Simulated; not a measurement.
# Ti and W on the sites of tungsten carbide: ordering energies of Ti₂WN₃

Method: DFT PBE, scalar-relativistic, plane waves, PAW. All cells share a 420 eV cutoff and Γ-centred k meshes spaced at most about 0.3 Å⁻¹ (about 0.25 or finer for metals, 2π included). No spin polarisation.

All energies are static (0 K, no zero-point motion). Each row is a relaxed arrangement of Ti and W on shared sites of the tungsten carbide type. The column n gives the unlike atoms among the 8 nearest shared sites, averaged over those sites; energies count from the lowest row.

```
row      space group    source  atoms  n (of 8)  V (Å³/atom)  gap on mesh (eV)  ΔE (meV/atom)
  1  P-6m2 (No. 187)  invented      6      1.33         9.96                 0           27.0
  2  P-62m (No. 189)  invented      6      4.00         9.91                 0              ?
  3    R32 (No. 155)  invented      6      5.33         9.85                 0            0.0
```

The cell of row 2:

```
Ti W N
1.0
     4.98099    0.00000    0.00000
    -2.49049    4.31366    0.00000
     0.00000    0.00000    2.76743
Ti W N
2 1 3
Direct
  0.66667 0.33333 0.50000
  0.33333 0.66667 0.50000
  0.00000 0.00000 0.50000
  0.67193 0.00000 0.00000
  0.32807 0.32807 0.00000
  0.00000 0.67193 0.00000
```

Question: Take rows 1 and 3 to fix a model with nearest pairs alone, and estimate the missing value.

Answer: The slope is (0.0 − 27.0)/(5.33 − 1.33) = -6.75 meV/atom for each unlike neighbour. At n = 4.00 that gives 27.0 + (-6.75) × (4.00 − 1.33) = 9.0 meV/atom. The computed value is 17.6 meV/atom, so the model is off by -8.6. Nearest pairs aren't enough here: farther pairs and the strain of relaxing around atoms of unlike size count too.

The k mesh leaves some 4 meV/atom of noise in the energy of each metallic cell. Spin–orbit coupling, which can matter for W, is left out. Only small cells were tried; in real samples the shared sites are often disordered. Some candidate types were left out of the draw beforehand, so a known form may be missing.

Cost: 3 of the runs behind this (PBE cell relaxation; inputs of 6 atoms) took 4.4 to 5.2 min of wall time each, on one thread of Intel Xeon at 2.5 GHz (Skylake/Cascade Lake). Launch command: `dft run input.yaml --threads 1 --pin off --max-ram 2560MiB --backend cpu --events-out ev --progress --plain --runs-dir out`. The hosts were shared, and the program was a development build.
